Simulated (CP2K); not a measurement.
Crystal: PtS.

```xyz
2
Lattice="3.7725 0.0000 0.0000 1.8862 3.2671 0.0000 1.8862 1.0890 3.0802" Properties=species:S:1:pos:R:3 pbc="T T T"
Pt    3.7725    2.1780    1.5401
S     0.0000    0.0000    0.0000
```

The cell comes from a database or a generator and needn't be the stable form of this composition.

Base run:

- Program: CP2K 2026.2
- Functional: r2SCAN
- Potentials or basis: POTENTIAL_UZH Pt GTH-PBE-q18, S GTH-PBE-q6; TZVP-MOLOPT-PBE-GTH basis
- Density cutoff: 9184 eV
- k mesh: 9 × 9 × 9
- Occupations: fermi-dirac, width 0.05 eV
- Spin: no spin polarisation

Its results: band gap on the k mesh none (metal or under the smearing width); pressure -18.5 GPa.

Task: After a change of settings the same cell gave: band gap on the k mesh none (metal or under the smearing width); pressure -13.6 GPa. Which change was it?
A. functional from r2SCAN to LDA
B. functional from r2SCAN to BLYP
C. functional from r2SCAN to RPBE
D. functional from r2SCAN to PBEsol

Result: C.

Caveats: the potentials were made for another functional, which shifts forces and pressure; the basis of atomic orbitals isn't converged, which shifts pressures, moduli and gaps; spin-orbit coupling is left out, which moves the levels of the heavy elements (some runs).

Time and hardware: 7 timed runs behind this (inputs of 2 atoms) took 30 to 74 s of wall time each (median 31 s), on one thread of Arm Neoverse V1. Among them: BLYP single point, 30 s; LDA band structure, 30 s; RPBE single point, 31 s; PBE single point, 31 s; PBEsol band structure, 31 s; r2SCAN band structure, 74 s. This isn't a like-for-like benchmark. The hosts were shared with other jobs.
